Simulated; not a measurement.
Theory: DFT PBE, scalar-relativistic, plane waves, PAW. Cutoff 420 eV, Γ-centred meshes of about 0.25 Å⁻¹ or finer for metals and 0.3 Å⁻¹ for insulators (2π included), Gaussian smearing. No spin polarisation.

All energies are static (0 K, no zero-point motion).

Two forms of CdF2 were relaxed alike.

1.

```xyz
6
Lattice="5.2014 0.0000 0.0000 0.0000 5.2014 0.0000 0.0000 0.0000 3.5514" Properties=species:S:1:pos:R:3 pbc="T T T"
Cd    0.0000    0.0000    0.0000
Cd    2.6007    2.6007    1.7757
F     1.5957    1.5957    0.0000
F     1.0050    4.1964    1.7757
F     3.6057    3.6057    0.0000
F     4.1964    1.0050    1.7757
```

2.

```xyz
6
Lattice="1.7928 1.0351 8.4301 -1.7928 1.0351 8.4301 0.0000 -2.0701 8.4301" Properties=species:S:1:pos:R:3 pbc="T T T"
Cd    0.0000    0.0000    0.0000
Cd    0.0000    0.0000   12.6451
F     0.0000    0.0000    3.2429
F     0.0000    0.0000   22.0474
F     0.0000    0.0000    7.4654
F     0.0000    0.0000   17.8248
```

Task: Which form is favoured at zero pressure, and by what margin per atom?

Result: Cell 1 is lower, by 59 meV/atom. Cell 1 has the rutile type, space group P4_2/mnm (No. 136), 16.0 Å³/atom and a gap of 2.92 eV on its mesh; cell 2 has space group R-3m (No. 166), 15.6 Å³/atom and a gap of 3.07 eV. In cell 1, around Cd lie 6 F at 2.26–2.27 Å; F has 3 Cd at 2.26–2.27 Å. In cell 2, around Cd on its first site lie 6 F at 2.28 Å; Cd on its second site has 6 F at 2.29 Å; F on its first site is surrounded by 3 Cd at 2.29 Å; 1 more site not described. Both come from trial cells of a structure search. The part of the Crystallography Open Database at hand lists CdF2 in space group No. 225, which no cell shown has.

No dispersion correction is applied, so the spacing and binding between layers, chains or molecules are poorly described (R-3m), and this can change margins and order among such cells. Kohn–Sham gaps at this level usually fall short of measured ones. With atoms moved at random, cell 1 and cell 2 came back.

Cost: of two of the runs behind this (PBE cell relaxation; inputs of 6 atoms), the shorter took 28 s of wall time and the longer 80 s, on one thread of Intel Xeon at 2.5 GHz (Skylake/Cascade Lake). Launch command: `dft run input.yaml --threads 1 --pin off --max-ram 2560MiB --backend cpu --events-out ev --progress --plain --runs-dir out`. The hosts were shared, and the program was a development build.
